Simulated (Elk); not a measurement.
**Band table of Zn (fcc type)**

```
Zn
1.0
     0.00000    1.96394    1.96394
     1.96394    0.00000    1.96394
     1.96394    1.96394    0.00000
Zn
1
Direct
  0.00000 0.00000 0.00000
```

This is a prototype cell at a chosen volume, and whether it is the ground state is a separate question.

All numbers are PBE results (scalar-relativistic) from Elk 11.2.3 (with local patches), with a Γ-centred 19×19×19 k mesh, Fermi–Dirac smearing of 0.082 eV, R·Kmax = 7.5, lmax = 8, sphere radii Zn 2.42 bohr, no spin polarisation. Methods: all-electron APW+lo with Dirac cores.

This run: fcc.

Elk's basis wasn't converged run by run.

Path points, in fractions of the reciprocal vectors: Γ (0.000, 0.000, 0.000), X (0.500, 0.000, 0.500), U (0.625, 0.250, 0.625), K (0.375, 0.375, 0.750), L (0.500, 0.500, 0.500), W (0.500, 0.250, 0.750). The distance column jumps between branches of the path. Levels in eV from the Fermi level; bands 4 to 12, counted from the lowest band of the run. The gap is zero.

```
# k(1/Å) point b4 b5 b6 b7 b8 b9 b10 b11 b12
0.000 Γ -10.35 -7.57 -7.57 -7.57 -7.18 -7.18 18.48 18.48 18.48
0.229 - -10.15 -7.60 -7.54 -7.54 -7.21 -7.17 16.69 16.69 17.77
0.457 - -9.55 -7.68 -7.45 -7.45 -7.27 -7.13 14.40 14.40 15.90
0.686 - -8.68 -7.80 -7.31 -7.31 -7.23 -7.08 12.38 12.38 14.44
0.914 - -8.15 -7.94 -7.14 -7.14 -7.02 -6.46 10.73 10.73 10.83
1.143 - -8.15 -8.06 -6.98 -6.98 -6.96 -4.76 7.08 9.49 9.49
1.371 - -8.23 -8.14 -6.92 -6.86 -6.86 -2.63 3.77 8.72 8.72
1.600 X -8.26 -8.17 -6.91 -6.82 -6.82 -0.99 1.75 8.45 8.45
1.788 - -8.23 -8.15 -6.93 -6.89 -6.83 -0.78 1.84 6.78 8.63
1.977 - -8.14 -8.04 -7.06 -7.00 -6.86 -0.17 2.10 4.18 9.15
2.165 U -8.05 -7.88 -7.26 -7.09 -6.92 0.76 1.58 2.67 9.99
3.145 K -8.05 -7.88 -7.26 -7.09 -6.92 0.76 1.58 2.67 9.99
3.357 - -7.94 -7.68 -7.47 -7.19 -7.00 -0.99 2.14 3.50 11.29
3.569 - -7.83 -7.63 -7.55 -7.27 -7.09 -3.25 3.82 4.73 12.92
3.781 - -7.82 -7.70 -7.50 -7.31 -7.20 -5.13 5.77 6.36 14.84
3.993 - -8.12 -7.72 -7.47 -7.31 -7.31 -6.43 7.99 8.40 16.97
4.205 - -8.88 -7.68 -7.45 -7.41 -7.27 -6.98 10.48 10.81 18.87
4.417 - -9.66 -7.63 -7.50 -7.48 -7.24 -7.14 13.25 13.52 19.08
4.629 - -10.18 -7.59 -7.55 -7.54 -7.20 -7.18 16.26 16.40 18.65
4.841 Γ -10.35 -7.57 -7.57 -7.57 -7.18 -7.18 18.48 18.48 18.48
5.072 - -10.14 -7.58 -7.54 -7.54 -7.19 -7.19 15.26 17.79 17.79
5.303 - -9.54 -7.60 -7.50 -7.50 -7.19 -7.19 11.15 16.82 16.82
5.534 - -8.73 -7.49 -7.49 -7.41 -7.13 -7.13 7.32 16.09 16.09
5.765 - -8.34 -7.52 -7.52 -7.02 -7.02 -6.38 3.84 15.64 15.64
5.996 - -8.30 -7.55 -7.55 -6.93 -6.93 -4.59 0.75 15.44 15.44
6.227 L -8.31 -7.57 -7.57 -6.89 -6.89 -2.90 -1.36 15.39 15.39
6.415 - -8.26 -7.58 -7.54 -6.97 -6.90 -2.68 -1.27 13.84 14.22
6.604 - -8.13 -7.64 -7.45 -7.16 -6.90 -2.06 -1.01 11.30 11.77
6.792 - -7.96 -7.73 -7.37 -7.32 -6.91 -1.14 -0.54 8.79 9.35
6.981 - -7.81 -7.81 -7.53 -7.21 -6.90 0.01 0.20 6.49 7.14
7.169 - -7.88 -7.70 -7.63 -7.16 -6.85 1.23 1.32 4.48 5.20
7.358 W -7.91 -7.66 -7.66 -7.16 -6.82 2.26 2.26 3.12 4.05
7.558 - -7.98 -7.89 -7.40 -7.11 -6.82 0.95 2.66 3.81 4.81
7.758 - -8.11 -8.05 -7.13 -7.01 -6.82 -0.08 2.15 5.54 6.14
7.958 - -8.22 -8.14 -6.93 -6.91 -6.82 -0.76 1.85 7.34 7.61
8.158 X -8.26 -8.17 -6.91 -6.82 -6.82 -0.99 1.75 8.45 8.45
```

Run time: the Elk run behind this took 30 s on one thread of Arm Neoverse V1. Launch command: `OMP_NUM_THREADS=1 elk`. The host was shared with other jobs, which can slow a run.
